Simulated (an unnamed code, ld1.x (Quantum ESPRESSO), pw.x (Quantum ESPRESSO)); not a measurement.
# Equation-of-state test of one TM potential (osmium (Os))

```
Element                 : osmium
Generator               : ld1.x (Quantum ESPRESSO) 7.5
Type                    : norm-conserving Troullier–Martins (Kleinman–Bylander form)
Functional              : PBE
Relativity              : scalar-relativistic
Frozen core             : [Xe] 4f14
Valence charge          : 8
Reference configuration : 5d6 6s2 6p0
Partial waves           : 6p (bound, empty): rc 3.60 bohr; 5d (bound): rc 1.65 bohr; 6s (bound): rc 1.95 bohr
Local potential         : the s channel
Core correction         : Bessel-smoothed model core inside 1.25 bohr
```

Atomic tests: cutoffs needed: 35 Ry and 60 Ry (the cutoffs (Ry, on a coarse ladder) from which the occupation-weighted sum of valence levels, in a spherical-Bessel basis at the reference potential, stays within 10 and 1 mRy of its value at 400 Ry); ghost test: no extra level below or beside the all-electron valence levels (p, d, s, f tested) (spherical-Bessel basis up to 400 Ry, 20 bohr box); largest excitation error: -649 meV (all-electron minus pseudo) for 5d4 6s0 6p0, out of 7 test configurations.

Crystal test: bcc Os in pw.x 7.5, no spin, 15³ k-points, Fermi–Dirac smearing 0.01 Ry, cutoffs 75/300 Ry. The reference is all-electron LAPW (unnamed code) with the same functional, mesh and smearing; V0 and B0 come from Birch–Murnaghan fits to the pressures at five volumes. Errors are pseudo minus all-electron; Δ is the rms difference of the E(V) curves that follow from these fits, minima aligned, over ±6 % about the mean V0. Mesh and smearing are coarse, so the numbers serve the comparison and aren't converged zero-temperature values; the lattice is a test structure that the element need not adopt.

```
V (Å³/atom)  P all-electron (GPa)  P pseudo (GPa)
     14.054                 20.14           33.46
     14.424                  9.33           21.29
     14.794                 -0.02           10.75
     15.164                 -8.10            1.60
     15.534                -15.08           -6.32
```

All-electron: a0 = 3.093 Å (V0 = 14.79 Å³/atom), B0 = 347.4 GPa.

Pseudopotential: mean pressure error (GPa): +10.90; a0 (Å): 3.123; a0 error (%): +0.98; B0 error (%): -1.9; Δ (meV/atom): 33.4. The largest radius (3.60 bohr) exceeds half the bond length (2.53 bohr), so the spheres overlap, which is one possible source of error among others. This is a poor potential for the solid.

Task: At the middle volume, how do free energy and pressure move when the wave cutoff is lowered (ecutrho kept at four times it)?

Result:

```json
{"cutoff (Ry)": "34", "shift of F (meV/atom)": "+112.6", "shift of P (GPa)": "-8.62"}
{"cutoff (Ry)": "45", "shift of F (meV/atom)": "+25.0", "shift of P (GPa)": "+0.05"}
{"cutoff (Ry)": "60", "shift of F (meV/atom)": "+8.0", "shift of P (GPa)": "-0.47"}
```

The run at the middle volume (120 k-points, 7 iterations) took about 15 s on one core of a shared host (Neoverse-V1, 64 threads, 503 GiB, load 24).
